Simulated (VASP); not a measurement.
LiAlH4:

```
CELL_PARAMETERS angstrom
3.32230 0.00000 0.00000
0.00000 3.32230 0.00000
0.00000 0.00000 5.77483
ATOMIC_POSITIONS crystal
Li 0.50000 0.50000 0.50000
Al 0.00000 0.00000 0.00000
H 0.00000 0.00000 0.69718
H 0.50000 0.00000 0.00000
H 0.00000 0.50000 0.00000
H 0.00000 0.00000 0.30282
```

The cell was built by a generator and needn't be a form met in nature.

| Property | Result |
| --- | --- |
| Program | VASP 6.6.1 |
| Task | relaxation of cell and atoms |
| Functional | RPBE |
| Dispersion | D3(BJ) |
| Potentials or basis | VASP PAW PBE potentials, release 64 (Li_sv, Al, H) |
| Cutoff | 600 eV |
| k mesh | 6 × 6 × 4 |
| Occupations | fermi-dirac, width 0.05 eV |
| Spin | no spin polarisation |

At the start: pressure -5.7 GPa; volume 10.62 Å³/atom.

Question: Where does the relaxation end?

Answer: Over 11 steps the energy falls by 36.7 meV/atom and the volume is 8.87 Å³/atom (-16.5 %); space group P4/mmm (No. 123, to 0.05 Å).

The path:
| step | energy change (eV) | largest force (eV/Å) | pressure (GPa) | volume (Å³) |
| --- | --- | --- | --- | --- |
| 1 | 0.0000 | 0.0608 | -5.72 | 63.74 |
| 2 | -0.1058 | 0.2160 | -3.94 | 60.31 |
| 3 | -0.1762 | 0.4589 | -0.76 | 55.89 |
| 4 | -0.1791 | 0.5288 | 0.25 | 54.77 |
| 5 | -0.2038 | 0.2091 | 0.18 | 54.00 |
| 6 | -0.2083 | 0.0035 | 0.19 | 53.49 |
| 7 | -0.2162 | 0.0104 | 0.02 | 53.42 |
| 8 | -0.2200 | 0.0287 | -0.15 | 53.32 |
| 9 | -0.2200 | 0.0295 | -0.15 | 53.32 |
| 10 | -0.2201 | 0.0126 | 0.03 | 53.19 |
| 11 | -0.2201 | 0.0018 | -0.01 | 53.22 |

Final structure:
```yaml
crystal:
  lattice:
    - [3.15502, 0.00000, 0.00000]
    - [0.00000, 3.15502, 0.00000]
    - [0.00000, 0.00000, 5.34698]
  atoms:
    - { symbol: Li, position: [0.50000, 0.50000, 0.50000] }
    - { symbol: Al, position: [0.00000, 0.00000, 0.00000] }
    - { symbol: H, position: [0.00000, 0.00000, 0.68174] }
    - { symbol: H, position: [0.50000, 0.00000, 0.00000] }
    - { symbol: H, position: [0.00000, 0.50000, 0.00000] }
    - { symbol: H, position: [0.00000, 0.00000, 0.31826] }
```

Caveat: the cutoff is under 1.25 times the usual one of these potentials, so pressure, stress and relaxed cells hold a basis-set (Pulay) error; the volume moved by over 15 % at a fixed basis, so the end points are rough; the PAW data sets were made with another functional, which shifts forces and pressure a little.

The RPBE+D3(BJ) cell relaxation behind this (6 atoms in its input) took 3.4 min of wall time on one MPI rank of Intel Xeon Platinum 8175M (Skylake/Cascade Lake). The command was `mpirun -np 1 vasp_std > vasp.out`. The host was shared with other jobs.
